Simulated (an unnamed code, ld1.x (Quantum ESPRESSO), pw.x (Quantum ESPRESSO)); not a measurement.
## From atom to crystal: TM potential for gold (Au)

| Property | Result |
| --- | --- |
| Element | gold (Au) |
| Generator | ld1.x (Quantum ESPRESSO) 7.5 |
| Type | norm-conserving Troullier–Martins (Kleinman–Bylander form) |
| Functional | PBEsol |
| Relativity | scalar-relativistic |
| Frozen core | [Xe] 4f14 |
| Valence charge | 11 |
| Reference configuration | 5d10 6s1 6p0 |
| Partial waves | 6p (bound, empty): rc 2.45 bohr; 5d (bound): rc 2.15 bohr; 6s (bound): rc 2.10 bohr |
| Local potential | the s channel |
| Core correction | none |

Atomic tests: cutoffs needed: 40 Ry and 60 Ry (the cutoffs (Ry, on a coarse ladder) from which the occupation-weighted sum of valence levels, in a spherical-Bessel basis at the reference potential, stays within 10 and 1 mRy of its value at 400 Ry); ghost test: no extra level below or beside the all-electron valence levels (p, d, s, f tested) (spherical-Bessel basis up to 400 Ry, 20 bohr box); largest excitation error: -252 meV (all-electron minus pseudo) for 5d8 6s0 6p0, out of 7 test configurations.

Crystal test: diamond Au in pw.x 7.5, no spin, 8³ k-points, Fermi–Dirac smearing 0.01 Ry, cutoffs 75/300 Ry. The reference is all-electron LAPW (unnamed code) with the same functional, mesh and smearing; V0 and B0 come from Birch–Murnaghan fits to the pressures at five volumes. Errors are pseudo minus all-electron; Δ is the rms difference of the E(V) curves that follow from these fits, minima aligned, over ±6 % about the mean V0. Mesh and smearing are coarse, so the numbers serve the comparison and aren't converged zero-temperature values; the lattice is a test structure that the element need not adopt.

All-electron: a0 = 6.022 Å (V0 = 27.29 Å³/atom), B0 = 69.0 GPa.

How far does the potential miss the all-electron equation of state?

mean pressure error (GPa): +3.20; a0 (Å): 6.109; a0 error (%): +1.45; B0 error (%): -6.8; Δ (meV/atom): 17.6. This is a poor potential for the solid.

| V (Å³/atom) | P all-electron (GPa) | P pseudo (GPa) |
| --- | --- | --- |
| 25.927 | 4.12 | 8.05 |
| 26.610 | 1.88 | 5.40 |
| 27.292 | 0.00 | 3.16 |
| 27.974 | -1.58 | 1.25 |
| 28.657 | -2.91 | -0.36 |

At the middle volume, how do free energy and pressure move when the wave cutoff is lowered (ecutrho kept at four times it)?

```
cutoff (Ry)  shift of F (meV/atom)  shift of P (GPa)
         34                 +858.2            -34.40
         45                  +22.4             -0.87
         60                   +9.6             -0.10
```

Input at the middle volume:

```
&control
  calculation='scf', prefix='x', pseudo_dir='./', outdir='./tmp', tstress=.true., disk_io='none'
/
&system
  ibrav=0, nat=2, ntyp=1, ecutwfc=75, ecutrho=300, nbnd=20,
  occupations='smearing', smearing='fd', degauss=0.01
/
&electrons
  conv_thr=1e-09, mixing_beta=0.4, electron_maxstep=70
/
ATOMIC_SPECIES
Au 1.0 Au.UPF
CELL_PARAMETERS angstrom
  0.00000000 3.01077606 3.01077606
  3.01077606 0.00000000 3.01077606
  3.01077606 3.01077606 0.00000000
ATOMIC_POSITIONS crystal
Au 0.0000 0.0000 0.0000
Au 0.2500 0.2500 0.2500
K_POINTS automatic
8 8 8 0 0 0
```

```bash
pw.x < Au.scf.in > Au.scf.out
```

Lines of the output:

```
Message from routine setup:
     using ibrav=0 with symmetry is DISCOURAGED, use correct ibrav instead
     lattice parameter (alat)  =       8.0462  a.u.
     unit-cell volume          =     368.3511 (a.u.)^3
     number of electrons       =        22.00
     number of Kohn-Sham states=           20
     kinetic-energy cutoff     =      75.0000  Ry
     charge density cutoff     =     300.0000  Ry
     scf convergence threshold =      1.0E-09
     Exchange-correlation= PBESOL
     number of k points=    29  Fermi-Dirac smearing, width (Ry)=  0.0100
     iteration #  1     ecut=    75.00 Ry     beta= 0.40
     total energy              =    -133.21071508 Ry
     estimated scf accuracy    <       0.13634958 Ry
     iteration #  2     ecut=    75.00 Ry     beta= 0.40
     total energy              =    -133.23672739 Ry
     estimated scf accuracy    <       0.00129481 Ry
     iteration #  3     ecut=    75.00 Ry     beta= 0.40
     total energy              =    -133.23683437 Ry
     estimated scf accuracy    <       0.00038967 Ry
     iteration #  4     ecut=    75.00 Ry     beta= 0.40
     total energy              =    -133.23685192 Ry
     estimated scf accuracy    <       0.00000551 Ry
     iteration #  5     ecut=    75.00 Ry     beta= 0.40
     total energy              =    -133.23685251 Ry
     estimated scf accuracy    <       0.00000172 Ry
     iteration #  6     ecut=    75.00 Ry     beta= 0.40
     total energy              =    -133.23685263 Ry
     estimated scf accuracy    <       0.00000006 Ry
     iteration #  7     ecut=    75.00 Ry     beta= 0.40
     total energy              =    -133.23685264 Ry
     estimated scf accuracy    <          4.0E-09 Ry
     iteration #  8     ecut=    75.00 Ry     beta= 0.40
     the Fermi energy is     7.3192 ev
!    total energy              =    -133.23685264 Ry
     estimated scf accuracy    <          1.4E-10 Ry
     smearing contrib. (-TS)   =      -0.00379156 Ry
     The total energy is F=E-TS. E is the sum of the following terms:
     one-electron contribution =     -29.67961224 Ry
     hartree contribution      =      31.70024763 Ry
     xc contribution           =     -20.69218288 Ry
     ewald contribution        =    -114.56151359 Ry
     convergence has been achieved in   8 iterations
          total   stress  (Ry/bohr**3)                   (kbar)     P=       31.56
     Message from routine punch:
     Nothing written, as per user request (disk_io='none')
```

The run at the middle volume (29 k-points, 8 iterations) took about 34 s on one core of a shared host (Neoverse-V1, 32 threads, 247 GiB, load 22).
